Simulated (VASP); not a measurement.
A run of VASP 6.6.1 is set up as follows.

The input POSCAR:

```
CaS
1.0
    0.0000000000      3.1427045637      3.1427045637
    3.1427045637      0.0000000000      3.1427045637
    3.1427045637      3.1427045637      0.0000000000
Ca S
1 1
Direct
    0.0000000000      0.0000000000      0.0000000000
    0.2500000000      0.2500000000      0.2500000000
```

Contents of INCAR.step1:

```
PREC = Accurate
ENCUT = 520
EDIFF = 1E-5
ISMEAR = 0
SIGMA = 0.01
LREAL = False
LASPH = True
NELM = 100
ALGO = Normal
ISIF = 2
LWAVE = True
GGA = PE
NBANDS = 15
```

The input INCAR.step2:

```
PREC = Accurate
ENCUT = 520
EDIFF = 1E-6
ISMEAR = 0
SIGMA = 0.01
LREAL = False
LASPH = True
NELM = 100
ALGO = Normal
ISIF = 2
LWAVE = False
LCHARG = True
GGA = PE
LHFCALC = True
HFSCREEN = 0.2079
PRECFOCK = Normal
LELF = True
LVHAR = True
ISTART = 1
NBANDS = 15
```

KPOINTS

```
Automatic mesh
0
Gamma
  4 4 4
```

Potentials or basis: VASP PAW PBE potentials, release 64 (Ca_sv, S).

Command:

```sh
$ cat potpaw_PBE.64/Ca_sv/POTCAR potpaw_PBE.64/S/POTCAR > POTCAR
$ cp INCAR.step1 INCAR
$ mpirun -np 1 vasp_std > vasp.out
$ cp INCAR.step2 INCAR
$ mpirun -np 1 vasp_std > vasp.out
```

**Question.** Estimate the band gap on the k mesh.

**Answer.** 4.64 eV, indirect (least direct gap 4.76 eV).

**Question.** Predict the pressure.

**Answer.** 0.3 GPa.

Caveat: the k mesh is coarse (spacing up to 0.43 Å⁻¹), so the values aren't converged, least of all with exact exchange; the PAW data sets were made with another functional, which shifts forces and pressure a little. A k mesh can miss the band edges.

Time and hardware: the HSE06 single point behind this (2 atoms in its input) needed 3.9 min of wall time on one MPI rank of Intel Xeon 6975P-C (Granite Rapids). The host was shared with other jobs.
